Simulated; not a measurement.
This input for zincblende-structured VS was spoiled on purpose:

```yaml
crystal:
  lattice:
    - [0.0, 2.6425678156, 2.6425678156]
    - [2.6425678156, 0.0, 2.6425678156]
    - [2.6425678156, 2.6425678156, 0.0]
  atoms:
    - { symbol: V, position: [0.0, 0.0, 0.0], spin: 3.0 }
    - { symbol: S, position: [0.25, 0.25, 0.25] }
basis:
  ecutwfc: 420
  ecutrho_ratio: 4
kpoints:
  mp_grid: { grid: [10, 10, 10] }
hamiltonian:
  xc: pbesol
scf:
  occupations: { method: gaussian, width: 0.05 }
  max_iter: 75
output:
  forces: true
  Stress: true
magnetization:
  spin_polarized: true
```

Launched as:
```sh
dft run input.yaml --threads 4 --pin off --max-ram 4096MiB --backend cpu --events-out ev --progress --plain --runs-dir out
```

What is wrong with it?

A misspelt key. Against the sound input: output.stress: "stress" → "Stress" (the cap on iterations is only a precaution).

What the program printed:

```
Error: YAML parse error: error: line 21 column 3: unknown field `Stress`, expected one of write_density, write_potential, write_potential_components, volumetric_format, write_bands, fatbands, populations, hubbard, elf, band_densities, bader, dos, optics, efg, charged_corrections, wannier, polarization, topological_invariants, transmission, current_voltage, crpa, pair_interaction, rpa_energy, embedding, core_levels, xc_energy_on_converged_density, boltztrap, local_orbitals, orbitals, eigenstates, states_by_energy, atomic_orbital_hamiltonian, active_space, given_orbital_levels, support_matrices, forces, stress, cutoff_correction, eigenvalues, band_residual_tolerance, publish_guard_bands
  --> <input>:21:3
   |
```

The input was refused before any iteration. Cost: 0.04 s on 4 threads of Arm Neoverse N1, with other jobs on the host, peak memory 0.022 GiB. The run before the change (PBEsol, 420 eV, 10×10×10 mesh) gave:

| run | P (GPa) | gap on the mesh (eV) | cell moment (μB) | largest force component (eV/Å) |
| --- | --- | --- | --- | --- |
| sound | 0.0 | metal | 2.23 | 0.000 |

The two runs also differ in their start: the sound one had the moments 1.88, 0.00 μB typed, and went on from the state of an earlier run.

The start was a prototype's sites filled with these elements. The Crystallography Open Database lists the compound in space groups Pnma, P63/mmc, so this is a trial structure.

Of that run: The run wasn't fully tested for a lower electronic state. No antiparallel order was tried.
